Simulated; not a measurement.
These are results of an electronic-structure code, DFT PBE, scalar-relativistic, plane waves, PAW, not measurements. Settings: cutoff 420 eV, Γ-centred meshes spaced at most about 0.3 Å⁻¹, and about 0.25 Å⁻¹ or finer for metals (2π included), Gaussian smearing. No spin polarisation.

Temperature and zero-point effects are left out.

Question: Order these relaxed structures of Mg3BeS by energy, lowest first, with the energy over the lowest of them.
A.

```
Mg Be S
1.0
     4.78335    0.00000    0.00000
     0.00000    4.78335    0.00000
     0.00000    0.00000    4.78335
Mg Be S
3 1 1
Direct
  0.00000 0.50000 0.50000
  0.50000 0.00000 0.50000
  0.50000 0.50000 0.00000
  0.00000 0.00000 0.00000
  0.50000 0.50000 0.50000
```

B.

```
Mg Be S
1.0
     3.95228    0.00000    0.00000
    -1.97614    3.42278    0.00000
     0.00000    0.00000    7.21111
Mg Be S
3 1 1
Direct
  0.33333 0.66667 0.28676
  0.33333 0.66667 0.71324
  0.66667 0.33333 0.00000
  0.00000 0.00000 0.00000
  0.66667 0.33333 0.50000
```

C.

```
Mg Be S
1.0
     4.82935    0.00000    0.00000
     0.00000    4.82935    0.00000
     0.00000    0.00000    4.98449
Mg Be S
3 1 1
Direct
  0.00000 0.50000 0.48641
  0.50000 0.50000 0.04545
  0.50000 0.00000 0.48641
  0.50000 0.50000 0.56030
  0.00000 0.00000 0.26333
```

Answer: B (0 meV/atom), C (157 meV/atom), A (250 meV/atom). Forms: B P-6m2; C P4mm; A antiperovskite type, Pm-3m. Counting Be or Mg atoms around S (for each partner element, those within 1.25 times its shortest distance or 1.15 times the sum of covalent radii, where it is the nearest in units of that sum or under 1.3): B has S 6; C has S 4; A has S 6. All come from invented guesses. The lowest form computed isn't among them: it has space group P-31m (No. 162), 19.4 Å³/atom and lies 91 meV/atom below the best shown.

Cells relaxed within their symmetry can be saddle points. Some structure types and database cells were kept out of the candidates from the start, so a known form may be missing.
